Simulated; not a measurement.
## TaTi (I4_1/amd) at 2 levels of theory

One geometry, relaxed with PBE; plane waves with PAW potentials, scalar-relativistic. Collinear spin, ending at 1.1 μB a primitive cell. Gaps are the least over mesh and band path; pressure is positive in compression.

```cif
data_structure
_symmetry_space_group_name_H-M 'I4_1/amd:1'
_symmetry_Int_Tables_number 141
_cell_length_a 4.6504
_cell_length_b 4.6504
_cell_length_c 6.5648
_cell_angle_alpha 90.000
_cell_angle_beta 90.000
_cell_angle_gamma 90.000
_cell_volume 141.97
loop_
_atom_site_label
_atom_site_type_symbol
_atom_site_symmetry_multiplicity
_atom_site_Wyckoff_symbol
_atom_site_fract_x
_atom_site_fract_y
_atom_site_fract_z
_atom_site_occupancy
Ti1 Ti 4 a 0.00000 0.50000 0.25000 1
Ta1 Ta 4 b 0.00000 0.00000 0.50000 1
```

```csv
level,cutoff (eV),k mesh,gap (eV),pressure (GPa),largest moment (μB)
PBE,420,14×14×14,0,0.0,0.45
```

Task: What comes out on the same cell with r2SCAN?

Result:
```
 level  cutoff (eV)    k mesh  gap (eV)  pressure (GPa)  largest moment (μB)
r2SCAN          500  14×14×14         0            -0.3                 0.88
```

The state reached may not be the lowest one. Spin-orbit coupling matters for the bands of heavy elements and is left out.

The cell was found from a structure generator's guess, not taken from experiment.

Cost: 3 of the runs behind this (inputs of 4 atoms) took 96 s to 4.4 min of wall time each, on one thread of Intel Xeon 6975P-C (Granite Rapids). For example: r2SCAN single point, 4.3 min; PBE cell relaxation, 4.4 min. This isn't a like-for-like benchmark. The hosts were shared, and the program was a development build.
